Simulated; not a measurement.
CoP: single point with r2SCAN0

CoP:

```
Co P
1.0
     0.00000    2.31079    2.31079
     2.31079    0.00000    2.31079
     2.31079    2.31079    0.00000
Co P
1 1
Cartesian
  2.3108 2.3108 2.3108
  0.0000 0.0000 0.0000
```

The cell was built by a generator and needn't be a form met in nature.

```yaml
Program: an electronic-structure code
Task: single point
Functional: r2SCAN0
Potentials_or_basis: built-in PAW
Cutoff: "500 eV (not typed: the program's choice for these potentials)"
k_mesh: 5 × 5 × 5
Occupations: fermi-dirac, width 0.05 eV
Spin: collinear spin, ferromagnetic start
Starting_moments: "[2.0, 0.0] μB"
```

```yaml
Pressure: 6.9 GPa
Band_gap_on_the_k_mesh: none (metal or under the smearing width)
Net_moment: 0.43 μB per cell
Absolute_moment: 1.39 μB per cell
Site_moments: Co +0.89; P -0.30 μB
```

Levels at points of the mesh, in eV from the Fermi level:
Spin up:
```
           k point  band 9  band 10  band 11  band 12  band 13  band 14
(0.00, 0.00, 0.00)   -3.82    -3.82     3.13     3.13     3.13    12.34
```
Spin down:
```
           k point  band 7  band 8  band 9  band 10  band 11  band 12  band 13  band 14  band 15  band 16
(0.00, 0.00, 0.00)   -3.76   -3.76    0.97     0.97     2.01     2.01     2.01    12.04    12.10    12.10
```

Wall time 2 min on 1 × NVIDIA H100 80GB HBM3 with 2 threads of AMD EPYC 7R13 Processor (Zen 3), with other jobs on the host, peak memory 1.7 GiB.

Caveat: the k mesh is coarse (spacing up to 0.47 Å⁻¹), so the values aren't converged, least of all with exact exchange; the magnetic or orbital state may not be the lowest; the pressure holds a Pulay correction of +0.4 GPa for the finite cutoff; a cell with one magnetic atom can't hold antiferromagnetic order, which such compounds often take; the PAW data sets come from PBE, with cores solved anew for the run's functional, which leaves a small shift of forces and pressure; the thresholds are loose for stress.
